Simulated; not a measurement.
**SrAl4 (BaAl4-type structure)**

Computed with an electronic-structure code (plane waves, PAW, 420 eV cutoff): PBE with spin–orbit coupling, two-component spinors, 10×10×10 k-mesh, Gaussian smearing of 0.05 eV; PAW files: the program's generated set soft_2.

```cif
data_structure
_symmetry_space_group_name_H-M 'P 1'
_symmetry_Int_Tables_number 1
_cell_length_a 6.4511
_cell_length_b 6.4511
_cell_length_c 6.4511
_cell_angle_alpha 139.557
_cell_angle_beta 139.557
_cell_angle_gamma 58.527
_cell_volume 111.93
loop_
_atom_site_label
_atom_site_type_symbol
_atom_site_fract_x
_atom_site_fract_y
_atom_site_fract_z
_atom_site_occupancy
Sr1 Sr 0.00000 0.00000 0.00000 1
Al1 Al 0.75000 0.25000 0.50000 1
Al2 Al 0.25000 0.75000 0.50000 1
Al3 Al 0.38382 0.38382 0.00000 1
Al4 Al 0.61618 0.61618 0.00000 1
```

The compound is reported in the structure type of the start.

Question: Which orbitals carry the states at the Fermi level, and how many states are there?

Answer: Within 0.1 eV of it: Al 3p 73 %, Al 3s 24 % (shares among the projected shells). The density of states at the Fermi level is about 1.2 states/eV per cell, averaged over 0.3 eV.

Density of states (tetrahedra, averaged over 0.4 eV; states/eV per cell of 5 atoms; energy in eV from the Fermi level; projections on Löwdin-orthogonalised atomic orbitals, summed over sites):

```tsv
E	total	Al 3p	Al 3s	Sr 5s	Sr 4p
-6.45	1.77	0.84	0.84	0.04	0.01
-6.05	1.18	0.62	0.52	0.02	0.01
-5.65	0.80	0.44	0.34	0.01	0.00
-5.25	0.94	0.50	0.41	0.01	0.01
-4.85	1.91	1.11	0.71	0.05	0.01
-4.45	1.75	1.05	0.63	0.03	0.01
-4.05	1.25	0.78	0.43	0.02	0.01
-3.65	1.37	0.93	0.37	0.03	0.01
-3.25	1.85	1.35	0.40	0.04	0.01
-2.85	1.93	1.54	0.31	0.04	0.01
-2.45	2.18	1.83	0.24	0.03	0.01
-2.05	3.29	2.89	0.24	0.04	0.02
-1.65	2.78	2.43	0.19	0.02	0.01
-1.25	2.24	1.90	0.19	0.02	0.01
-0.85	1.95	1.63	0.17	0.01	0.00
-0.45	1.49	1.12	0.23	0.01	0.00
-0.05	1.14	0.75	0.24	0.02	0.00
0.35	1.98	1.13	0.48	0.06	0.00
0.75	2.80	1.41	0.79	0.10	0.01
1.15	2.59	1.30	0.68	0.10	0.01
1.55	3.90	2.13	0.72	0.14	0.01
1.95	3.01	1.53	0.59	0.09	0.00
2.35	3.03	1.46	0.55	0.08	0.00
2.75	2.99	1.34	0.49	0.10	0.00
3.15	3.19	1.33	0.42	0.15	0.00
3.55	3.38	1.29	0.46	0.20	0.00
3.95	3.42	1.24	0.40	0.18	0.00
```

Timing: the run behind this (5 atoms in its input, 3 SCF iterations) took 3 min on 4 threads of Arm Neoverse V2, with a peak memory of 2.5 GiB. The command was `dft run input.yaml --threads 4 --pin off --max-ram 7168MiB --backend cpu --events-out ev --progress --plain --runs-dir out`. The host was shared, so the time is rough. The program was a development build.
